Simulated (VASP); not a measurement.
# Settings for GaN: equation of state

GaN, P6_3mc (no. 186), 4 atoms in the cell. PBE; PAW potentials Ga_d, N (PBE set). VASP 6.6.1.

Wanted: equilibrium volume within 0.2 %; bulk modulus within 1 %.

What the run is for: equation of state.

The series start from Plane-wave cutoff (eV): 520; k-point mesh: 8 × 8 × 5; Volumes: 5 from 0.92 to 1.08; Precision mode (PREC): Accurate; Electronic threshold (eV): 1e-6; Aspherical gradient terms in the spheres (LASPH): yes; Start of each volume: each volume from scratch. Each series keeps the choices made before it, and each single choice may use up half of a tolerance. Times cover all steps of a run.

## Plane-wave cutoff (eV)

| Plane-wave cutoff (eV) | Equilibrium volume (Å³/atom) | Bulk modulus (GPa) |
|---|---|---|
| 320 | 11.76 | 179.1 |
| 400 | 11.79 | 163.9 |
| 460 | 11.77 | 170.4 |
| 520 | 11.77 | 170.2 |
| 600 | 11.77 | 170.5 |
| 700 | 11.77 | 170.3 |
| 840 (reference) | 11.77 | 170.4 |

## k-point mesh

| k-point mesh | Equilibrium volume (Å³/atom) | Bulk modulus (GPa) |
|---|---|---|
| 3 × 3 × 2 | 11.78 | 171.7 |
| 4 × 4 × 2 | 11.76 | 170.6 |
| 4 × 4 × 3 | 11.77 | 170.6 |
| 5 × 5 × 3 | 11.77 | 170.7 |
| 7 × 7 × 4 | 11.77 | 170.4 |
| 8 × 8 × 5 | 11.77 | 170.4 |
| 10 × 10 × 6 | 11.77 | 170.9 |
| 13 × 13 × 7 (reference) | 11.77 | 170.6 |

## Volumes

| Volumes | Equilibrium volume (Å³/atom) | Bulk modulus (GPa) | Time (s) |
|---|---|---|---|
| 5 from 0.88 to 1.12 | 11.76 | 171.8 | 18 |
| 5 from 0.92 to 1.08 | 11.76 | 170.6 | 19 |
| 7 from 0.91 to 1.09 (reference) | 11.77 | 170.4 | 26 |

## Precision mode (PREC)

| Precision mode (PREC) | Equilibrium volume (Å³/atom) | Bulk modulus (GPa) | Time (s) |
|---|---|---|---|
| SingleN | 11.81 | 148.9 | 13 |
| Normal | 11.76 | 167.3 | 15 |
| Accurate (reference) | 11.76 | 170.6 | 19 |

## Electronic threshold (eV)

| Electronic threshold (eV) | Equilibrium volume (Å³/atom) | Bulk modulus (GPa) | Time (s) |
|---|---|---|---|
| 0.001 | 11.76 | 170.9 | 15 |
| 0.0001 | 11.76 | 170.6 | 18 |
| 1e-5 | 11.76 | 170.6 | 19 |
| 1e-6 | 11.76 | 170.6 | 19 |
| 1e-7 (reference) | 11.76 | 170.6 | 20 |

## Aspherical gradient terms in the spheres (LASPH)

| Aspherical gradient terms in the spheres (LASPH) | Equilibrium volume (Å³/atom) | Bulk modulus (GPa) | Time (s) |
|---|---|---|---|
| no | 11.76 | 170.5 | 12 |
| yes (reference) | 11.76 | 170.9 | 15 |

## Start of each volume

| Start of each volume | Equilibrium volume (Å³/atom) | Bulk modulus (GPa) | Time (s) |
|---|---|---|---|
| each volume from scratch | 11.76 | 170.5 | 12 |
| orbitals of the volume before (WAVECAR) | 11.76 | 170 | 11 |

## Question

The rows run from the loosest to the tightest (no order: start of each volume). For each series: choose the loosest value from which every tighter one stays within half of the tolerance; where there is no order, keep the first row unless others stay within half of the tolerance and take at least 30 % less time, and then take the fastest.

## Answer

- Plane-wave cutoff (eV): 460
- k-point mesh: 4 × 4 × 2
- Volumes: 5 from 0.92 to 1.08
- Precision mode (PREC): Accurate, the last of the list; the one before it is off by more than half of the tolerance
- Electronic threshold (eV): 0.001
- Aspherical gradient terms in the spheres (LASPH): no
- Start of each volume: each volume from scratch

## All choices together

| Input | Equilibrium volume (Å³/atom) | Bulk modulus (GPa) |
|---|---|---|
| the program's defaults (naive) | 11.79 | 173.1 |
| chosen settings | 11.76 | 170.5 |
| reference settings throughout | 11.77 | 170.3 |

The tolerance is met.

## The input

INCAR:
```
GGA = PE ; ISMEAR = 0
SIGMA = 0.03 ; LWAVE = False
LCHARG = False ; ISIF = 2
NSW = 0 ; PREC = Accurate
LASPH = False ; LREAL = False
ALGO = Normal ; EDIFF = 0.001
NELM = 120 ; GGA_COMPAT = False
ENCUT = 460 ; EFERMI = MIDGAP
KPAR = 2
```

KPOINTS:
```
Automatic mesh
0
Gamma
  4 4 2
  0 0 0
```

POSCAR.step1:
```
GaN
1.0
    3.0928324674      0.0000000000      0.0000000000
   -1.5464162337      2.6784714864      0.0000000000
    0.0000000000      0.0000000000      5.0243938762
Ga N
2 2
Direct
    0.6666666667      0.3333333333      0.5000000000
    0.3333333333      0.6666666667      0.0000000000
    0.6666666667      0.3333333333      0.8750000000
    0.3333333333      0.6666666667      0.3750000000
```

POSCAR.step2:
```
GaN
1.0
    3.1370217585      0.0000000000      0.0000000000
   -1.5685108793      2.7167405351      0.0000000000
    0.0000000000      0.0000000000      5.0961806304
Ga N
2 2
Direct
    0.6666666667      0.3333333333      0.5000000000
    0.3333333333      0.6666666667      0.0000000000
    0.6666666667      0.3333333333      0.8750000000
    0.3333333333      0.6666666667      0.3750000000
```

POSCAR.step3:
```
GaN
1.0
    3.1800000000      0.0000000000      0.0000000000
   -1.5900000000      2.7539607840      0.0000000000
    0.0000000000      0.0000000000      5.1660000000
Ga N
2 2
Direct
    0.6666666667      0.3333333333      0.5000000000
    0.3333333333      0.6666666667      0.0000000000
    0.6666666667      0.3333333333      0.8750000000
    0.3333333333      0.6666666667      0.3750000000
```

POSCAR.step4:
```
GaN
1.0
    3.2218469041      0.0000000000      0.0000000000
   -1.6109234521      2.7902012661      0.0000000000
    0.0000000000      0.0000000000      5.2339814801
Ga N
2 2
Direct
    0.6666666667      0.3333333333      0.5000000000
    0.3333333333      0.6666666667      0.0000000000
    0.6666666667      0.3333333333      0.8750000000
    0.3333333333      0.6666666667      0.3750000000
```

POSCAR.step5:
```
GaN
1.0
    3.2626341063      0.0000000000      0.0000000000
   -1.6313170531      2.8255240192      0.0000000000
    0.0000000000      0.0000000000      5.3002414443
Ga N
2 2
Direct
    0.6666666667      0.3333333333      0.5000000000
    0.3333333333      0.6666666667      0.0000000000
    0.6666666667      0.3333333333      0.8750000000
    0.3333333333      0.6666666667      0.3750000000
```

Commands (each step's output is kept before the next begins):
```
cat potpaw_PBE.64/Ga_d/POTCAR potpaw_PBE.64/N/POTCAR > POTCAR
cp POSCAR.step1 POSCAR
mpirun -np 2 vasp_std > vasp.out
cp POSCAR.step2 POSCAR
mpirun -np 2 vasp_std > vasp.out
cp POSCAR.step3 POSCAR
mpirun -np 2 vasp_std > vasp.out
cp POSCAR.step4 POSCAR
mpirun -np 2 vasp_std > vasp.out
cp POSCAR.step5 POSCAR
mpirun -np 2 vasp_std > vasp.out
```

Limits: Every volume keeps the cell's shape and the atoms' fractional positions, so the modulus is that of a clamped cell, stiffer than the relaxed one, above all in layered crystals.

The chosen input took VASP 6.6.1 12 s on 2 cores (Intel Xeon 6975P-C (Granite Rapids)), a shared host.

## An input that fails: cutoff far too low, on coarse grids (PREC = Low)

It runs to its end, but against the unchanged starting input it is off by 0.18 % in the equilibrium volume, 14 % in the bulk modulus.

Changes against the starting input:
```
(all steps)
- PREC = Accurate
- NELM = 120
- ENCUT = 520
+ PREC = Low
+ NELM = 53
+ ENCUT = 240
```
